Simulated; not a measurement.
Input and steps of a relaxation of cell and atoms on MoTe₂ in the borrowed K2O type (No. 12) (PBEsol). The starting cell was estimated from covalent radii.

```yaml
crystal:
  lattice:
    - [3.8114529, -2.20519485, 0.0]
    - [3.8114529, 2.20519485, 0.0]
    - [-2.67872456, 0.0, 9.59430239]
  atoms:
    - { symbol: Te, position: [0.88428246, 0.88428246, 0.66987409] }
    - { symbol: Te, position: [0.70337798, 0.70337798, 0.10434004] }
    - { symbol: Te, position: [0.29662202, 0.29662202, 0.89565996] }
    - { symbol: Te, position: [0.11571754, 0.11571754, 0.33012591] }
    - { symbol: Mo, position: [0.4079506, 0.4079506, 0.21246342] }
    - { symbol: Mo, position: [0.5920494, 0.5920494, 0.78753658] }
kpoints:
  mp_grid: { grid: [6, 6, 2] }
hamiltonian:
  xc: pbesol
scf:
  occupations: { method: fermi_dirac, width: 0.03 }
relax:
  f_tol: 0.01
  cell: {}
  max_steps: 120
output:
  write_density: true
  write_potential: true
  elf: true
  volumetric_format: npy
```

The trajectory has 9 recorded frames, each with fractional positions and then forces in eV/Å along x, y and z. The last, and any step after a large change of cell, is solved on a basis re-selected at its cell; pressure is positive in compression.

Step 1: energy 0.0 meV/atom from step 1, largest force component 0.721 eV/Å, pressure -1.01 GPa; a = 4.403 Å, b = 4.403 Å, c = 9.961 Å, α = 103.46°, β = 103.46°, γ = 60.10°
```
Te 0.8843 0.8843 0.6699    -0.007   0.000  -0.350
Te 0.7034 0.7034 0.1043     0.011   0.000  -0.721
Te 0.2966 0.2966 0.8957    -0.011   0.000   0.721
Te 0.1157 0.1157 0.3301     0.007   0.000   0.350
Mo 0.4080 0.4080 0.2125    -0.013   0.000  -0.531
Mo 0.5920 0.5920 0.7875     0.013   0.000   0.531
```

Step 2: energy -3.4 meV/atom from step 1, largest force component 1.759 eV/Å, pressure +2.50 GPa; a = 4.366 Å, b = 4.366 Å, c = 9.690 Å, α = 103.72°, β = 103.72°, γ = 60.11°
```
Te 0.8819 0.8819 0.6635    -0.007   0.000  -0.253
Te 0.6965 0.6965 0.0839    -0.041   0.000   1.759
Te 0.3035 0.3035 0.9161     0.041   0.000  -1.759
Te 0.1181 0.1181 0.3365     0.007   0.000   0.253
Mo 0.4037 0.4037 0.2004     0.029   0.000   0.169
Mo 0.5963 0.5963 0.7996    -0.029   0.000  -0.169
```

Step 3: energy -42.5 meV/atom from step 1, largest force component 0.678 eV/Å, pressure -0.34 GPa; a = 4.379 Å, b = 4.379 Å, c = 9.507 Å, α = 103.98°, β = 103.98°, γ = 60.05°
```
Te 0.8759 0.8759 0.6462     0.000   0.000  -0.153
Te 0.7024 0.7024 0.1015     0.001   0.000  -0.010
Te 0.2976 0.2976 0.8985    -0.001   0.000   0.010
Te 0.1241 0.1241 0.3538     0.000   0.000   0.153
Mo 0.4076 0.4076 0.2116    -0.025   0.000  -0.678
Mo 0.5924 0.5924 0.7884     0.025   0.000   0.678
```

Problem. How does the relaxation go on, and where does it end?

Solution.
Step 4: energy -61.6 meV/atom from step 1, largest force component 0.279 eV/Å, pressure +0.14 GPa; a = 4.382 Å, b = 4.382 Å, c = 9.511 Å, α = 103.73°, β = 103.73°, γ = 60.05°
```
Te 0.8771 0.8771 0.6440     0.011   0.000  -0.173
Te 0.7025 0.7025 0.1044     0.016   0.000  -0.002
Te 0.2975 0.2975 0.8956    -0.016   0.000   0.002
Te 0.1229 0.1229 0.3560    -0.011   0.000   0.173
Mo 0.4018 0.4018 0.1994    -0.015   0.000  -0.279
Mo 0.5982 0.5982 0.8006     0.015   0.000   0.279
```

Step 5 (rejected): energy -57.0 meV/atom from step 1, largest force component 0.695 eV/Å, pressure +0.75 GPa; a = 4.383 Å, b = 4.383 Å, c = 9.419 Å, α = 103.37°, β = 103.37°, γ = 60.19°
```
Te 0.8780 0.8780 0.6350     0.004   0.000   0.282
Te 0.7036 0.7036 0.1089    -0.034   0.000   0.118
Te 0.2964 0.2964 0.8911     0.034   0.000  -0.118
Te 0.1220 0.1220 0.3650    -0.004   0.000  -0.282
Mo 0.3962 0.3962 0.1900     0.058   0.000   0.695
Mo 0.6038 0.6038 0.8100    -0.058   0.000  -0.695
```

Step 6: energy -64.7 meV/atom from step 1, largest force component 0.064 eV/Å, pressure +0.01 GPa; a = 4.390 Å, b = 4.390 Å, c = 9.438 Å, α = 103.59°, β = 103.59°, γ = 60.17°
```
Te 0.8776 0.8776 0.6398     0.012   0.000  -0.021
Te 0.7036 0.7036 0.1067     0.004   0.000   0.031
Te 0.2964 0.2964 0.8933    -0.004   0.000  -0.031
Te 0.1224 0.1224 0.3602    -0.012   0.000   0.021
Mo 0.4002 0.4002 0.1969    -0.004   0.000  -0.064
Mo 0.5998 0.5998 0.8031     0.004   0.000   0.064
```

Step 7: energy -64.9 meV/atom from step 1, largest force component 0.013 eV/Å, pressure -0.02 GPa; a = 4.391 Å, b = 4.391 Å, c = 9.422 Å, α = 103.43°, β = 103.43°, γ = 60.31°
```
Te 0.8793 0.8793 0.6394     0.003   0.000   0.001
Te 0.7039 0.7039 0.1078     0.001   0.000  -0.013
Te 0.2961 0.2961 0.8922    -0.001   0.000   0.013
Te 0.1207 0.1207 0.3606    -0.003   0.000  -0.001
Mo 0.3991 0.3991 0.1960     0.005   0.000   0.000
Mo 0.6009 0.6009 0.8040    -0.005   0.000   0.000
```

Step 8: energy -64.9 meV/atom from step 1, largest force component 0.005 eV/Å, pressure 0.00 GPa; a = 4.388 Å, b = 4.388 Å, c = 9.425 Å, α = 103.38°, β = 103.38°, γ = 60.36°
```
Te 0.8794 0.8794 0.6394    -0.001   0.000   0.001
Te 0.7042 0.7042 0.1075     0.001   0.000   0.002
Te 0.2958 0.2958 0.8925    -0.001   0.000  -0.002
Te 0.1206 0.1206 0.3606     0.001   0.000  -0.001
Mo 0.3994 0.3994 0.1960    -0.005   0.000   0.001
Mo 0.6007 0.6007 0.8040     0.005   0.000  -0.001
```

Step 9: energy -64.6 meV/atom from step 1, largest force component 0.005 eV/Å, pressure -0.01 GPa; a = 4.388 Å, b = 4.388 Å, c = 9.425 Å, α = 103.38°, β = 103.38°, γ = 60.36°
```
Te 0.8794 0.8794 0.6394    -0.001   0.000   0.000
Te 0.7042 0.7042 0.1075     0.001   0.000   0.002
Te 0.2958 0.2958 0.8925    -0.001   0.000  -0.002
Te 0.1206 0.1206 0.3606     0.001   0.000   0.000
Mo 0.3994 0.3994 0.1960    -0.005   0.000   0.001
Mo 0.6007 0.6007 0.8040     0.005   0.000  -0.001
```

In 8 steps the volume changed by -5.8 %; between the first SCF and the last, each on a basis chosen for its cell, the energy fell by 64.6 meV an atom. Final cell: space group C2/m (No. 12), monoclinic; conventional cell a = 7.587 Å, b = 4.412 Å, c = 9.425 Å, β = 105.5°, 25.33 Å³ an atom. Around Te lie 3 Mo at 2.94–2.95 Å; around Te lie 4 Mo at 2.66–2.76 Å and 3 Te at 3.19–3.22 Å; around Mo lie 7 Te at 2.66–2.95 Å.

Command: `dft run input.yaml --threads 2 --pin off --max-ram 20275MiB --backend cpu --events-out ev --progress --plain --runs-dir out`.

Problem. What wall time did it need on 2 threads of AMD EPYC 7R13 Processor (Zen 3) (shared host), load about 1.8 per core, and how much host memory at the peak?

Solution. About 39 s, with a peak of 0.79 GiB.

All values are calculated for a non-magnetic cell, which may be hypothetical.

Where bands overlap the cell is a metal at that level, and these k meshes limit energies, forces and stress. Overlaps of a few tenths of an eV in semilocal functionals can be an artefact that a hybrid or GW lifts.
